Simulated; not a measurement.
**Eigenvalues along a path: ZnS (begun as wurtzite type, now distorted wurtzite)**

```
Zn S
1.0
     3.18567    0.00000    0.00000
    -1.59284    2.75887    0.00000
     0.00000    0.00000    5.87941
Zn S
2 2
Direct
  0.33333 0.66667 0.01702
  0.66667 0.33333 0.51702
  0.33333 0.66667 0.35898
  0.66667 0.33333 0.85898
```

The cell comes from a relaxation on PAW files under the same functional, begun from a prototype that needn't be the stable phase.

Level of theory: DFT with PBE, scalar-relativistic, in the program; a Γ-centred 10×10×6 k mesh, Fermi–Dirac smearing of 0.05 eV, no spin polarisation. LAPW: all electrons, basis error target 1 meV/atom.

This run: volume at 0.64 of the series' base cell.

Path points, in fractions of the reciprocal vectors: Γ (0.000, 0.000, 0.000), M (0.500, 0.000, 0.000), K (0.333, 0.333, 0.000), A (0.000, 0.000, 0.500), L (0.500, 0.000, 0.500), H (0.333, 0.333, 0.500). Levels in eV from the valence-band top; bands 17 to 39, counted from the lowest band of the run. The gap is 1.21 eV, the pressure 78.5 GPa.

```
# k(1/Å) point b17 b18 b19 b20 b21 b22 b23 b24 b25 b26 b27 b28 b29 b30 b31 b32 b33 b34 b35 b36 b37 b38 b39
0.000 Γ -17.44 -15.81 -9.84 -9.67 -9.20 -9.20 -9.00 -9.00 -8.42 -8.42 -8.29 -8.29 -8.26 -1.51 -1.45 -1.45 0.00 0.00 2.56 4.80 5.42 6.19 6.19
0.285 - -17.22 -15.66 -9.64 -9.62 -9.25 -9.18 -9.01 -8.94 -8.48 -8.41 -8.37 -8.27 -8.14 -2.70 -1.90 -1.67 -1.07 -0.23 2.89 5.03 5.99 6.34 6.50
0.569 - -16.62 -15.27 -9.60 -9.44 -9.16 -9.07 -8.96 -8.81 -8.60 -8.37 -8.34 -8.23 -7.88 -4.94 -3.17 -2.79 -2.06 -0.78 3.47 4.00 5.27 5.65 6.43
0.854 - -15.82 -14.88 -9.74 -9.42 -9.17 -9.17 -8.81 -8.69 -8.59 -8.21 -8.15 -7.79 -7.30 -6.77 -4.96 -3.54 -3.27 -1.30 3.07 3.95 4.48 5.58 5.91
1.139 M -15.35 -14.77 -9.74 -9.58 -9.30 -9.18 -8.71 -8.65 -8.39 -8.13 -8.10 -7.78 -7.35 -6.31 -6.02 -4.21 -3.84 -1.50 3.19 3.33 4.34 5.69 6.79
1.303 - -15.31 -14.76 -9.72 -9.51 -9.29 -9.17 -8.73 -8.64 -8.48 -8.17 -8.01 -7.78 -7.30 -6.26 -5.98 -4.24 -4.22 -1.93 2.95 3.80 4.90 5.76 6.94
1.467 - -15.18 -14.74 -9.68 -9.34 -9.26 -9.10 -8.78 -8.62 -8.60 -8.25 -7.87 -7.78 -7.14 -6.17 -5.97 -5.00 -4.28 -2.80 2.16 5.26 5.91 6.07 7.03
1.632 - -15.01 -14.75 -9.67 -9.21 -9.16 -8.95 -8.85 -8.69 -8.55 -8.33 -7.79 -7.76 -6.89 -6.43 -6.18 -5.12 -4.42 -3.61 1.47 6.22 6.69 6.97 7.31
1.796 K -14.84 -14.84 -9.68 -9.14 -9.14 -8.88 -8.79 -8.79 -8.50 -8.36 -7.75 -7.75 -6.81 -6.49 -6.49 -4.71 -4.71 -3.99 1.21 6.59 6.59 7.59 7.59
2.125 - -15.43 -14.75 -9.59 -9.46 -9.07 -8.99 -8.82 -8.74 -8.57 -8.45 -8.00 -7.45 -7.24 -6.00 -5.92 -5.14 -3.48 -3.14 2.12 5.57 6.00 6.98 7.04
2.454 - -16.37 -15.13 -9.55 -9.40 -9.29 -9.00 -8.81 -8.80 -8.59 -8.57 -8.19 -8.11 -7.72 -5.12 -4.22 -3.19 -2.25 -1.67 4.16 4.18 4.98 6.35 6.58
2.782 - -17.15 -15.61 -9.60 -9.58 -9.28 -9.16 -9.01 -8.93 -8.48 -8.45 -8.36 -8.27 -8.11 -2.93 -2.24 -1.70 -1.21 -0.40 3.00 5.33 5.64 6.39 6.72
3.111 Γ -17.44 -15.81 -9.84 -9.67 -9.20 -9.20 -9.00 -9.00 -8.42 -8.42 -8.29 -8.29 -8.26 -1.51 -1.45 -1.45 0.00 0.00 2.56 4.80 5.42 6.19 6.19
3.245 - -17.39 -15.90 -9.85 -9.68 -9.19 -9.19 -9.01 -9.01 -8.42 -8.42 -8.29 -8.29 -8.04 -2.02 -1.40 -1.40 -0.07 -0.07 3.10 4.82 5.38 6.22 6.22
3.378 - -17.25 -16.12 -9.86 -9.71 -9.18 -9.18 -9.03 -9.03 -8.40 -8.40 -8.30 -8.30 -7.46 -3.12 -1.27 -1.27 -0.25 -0.25 4.25 4.86 5.29 6.31 6.31
3.512 - -17.03 -16.43 -9.84 -9.76 -9.15 -9.15 -9.07 -9.07 -8.37 -8.37 -8.32 -8.32 -6.59 -4.34 -1.05 -1.05 -0.50 -0.50 4.94 5.16 5.58 6.47 6.47
3.645 A -16.75 -16.75 -9.80 -9.80 -9.11 -9.11 -9.11 -9.11 -8.35 -8.35 -8.35 -8.35 -5.53 -5.53 -0.78 -0.78 -0.78 -0.78 5.04 5.04 6.71 6.71 6.71
3.930 - -16.55 -16.55 -9.76 -9.76 -9.13 -9.13 -9.07 -9.07 -8.37 -8.37 -8.34 -8.34 -5.42 -5.42 -1.96 -1.96 -1.15 -1.15 5.21 5.21 6.22 6.22 7.33
4.215 - -16.02 -16.02 -9.72 -9.72 -9.12 -9.12 -9.00 -9.00 -8.39 -8.39 -8.28 -8.28 -5.28 -5.28 -3.88 -3.88 -1.90 -1.90 3.84 3.84 5.85 5.85 8.33
4.499 - -15.37 -15.37 -9.78 -9.78 -9.07 -9.07 -8.95 -8.95 -8.27 -8.27 -8.18 -8.18 -6.41 -6.41 -4.18 -4.18 -2.54 -2.54 2.74 2.74 4.67 4.67 8.42
4.784 L -15.05 -15.05 -9.84 -9.84 -9.06 -9.06 -8.94 -8.94 -8.12 -8.12 -7.97 -7.97 -7.33 -7.33 -3.99 -3.99 -2.79 -2.79 2.26 2.26 4.21 4.21 8.31
4.948 - -15.02 -15.02 -9.80 -9.80 -9.11 -9.11 -8.89 -8.89 -8.19 -8.19 -7.88 -7.88 -7.31 -7.31 -4.01 -4.01 -3.18 -3.18 2.47 2.47 4.70 4.70 7.38
5.113 - -14.94 -14.94 -9.69 -9.69 -9.20 -9.20 -8.78 -8.78 -8.29 -8.29 -7.75 -7.75 -7.26 -7.26 -4.44 -4.44 -3.59 -3.59 2.84 2.84 5.69 5.69 6.43
5.277 - -14.86 -14.86 -9.56 -9.56 -9.30 -9.30 -8.65 -8.65 -8.37 -8.37 -7.60 -7.60 -7.21 -7.21 -5.23 -5.23 -3.56 -3.56 3.25 3.25 4.83 4.83 7.95
5.442 H -14.81 -14.81 -9.46 -9.46 -9.39 -9.39 -8.58 -8.58 -8.40 -8.40 -7.46 -7.46 -7.28 -7.28 -5.57 -5.57 -3.52 -3.52 3.53 3.53 4.29 4.29 9.19
5.770 - -15.09 -15.09 -9.64 -9.64 -9.21 -9.21 -8.79 -8.79 -8.39 -8.39 -7.93 -7.93 -6.50 -6.50 -4.67 -4.67 -3.76 -3.76 3.43 3.43 5.48 5.48 7.71
6.099 - -15.81 -15.81 -9.70 -9.70 -9.12 -9.12 -8.98 -8.98 -8.41 -8.41 -8.23 -8.23 -5.34 -5.34 -3.97 -3.97 -2.88 -2.88 4.24 4.24 6.52 6.52 7.47
6.428 - -16.49 -16.49 -9.75 -9.75 -9.14 -9.14 -9.06 -9.06 -8.37 -8.37 -8.33 -8.33 -5.38 -5.38 -2.21 -2.21 -1.34 -1.34 5.29 5.29 6.11 6.11 7.25
6.756 A -16.75 -16.75 -9.80 -9.80 -9.11 -9.11 -9.11 -9.11 -8.35 -8.35 -8.35 -8.35 -5.53 -5.53 -0.78 -0.78 -0.78 -0.78 5.04 5.04 6.71 6.71 6.71
```

Timing: the run behind this (4 atoms in its input) took 89 s of wall time on one thread of Intel Xeon Platinum 8375C (Ice Lake), with a peak memory of 0.58 GiB. Command: `dft run input.yaml --threads 1 --pin off --max-ram 3072MiB --backend cpu --events-out ev --progress --plain --runs-dir out`. The host was shared, so the time is rough. The program was a development build.
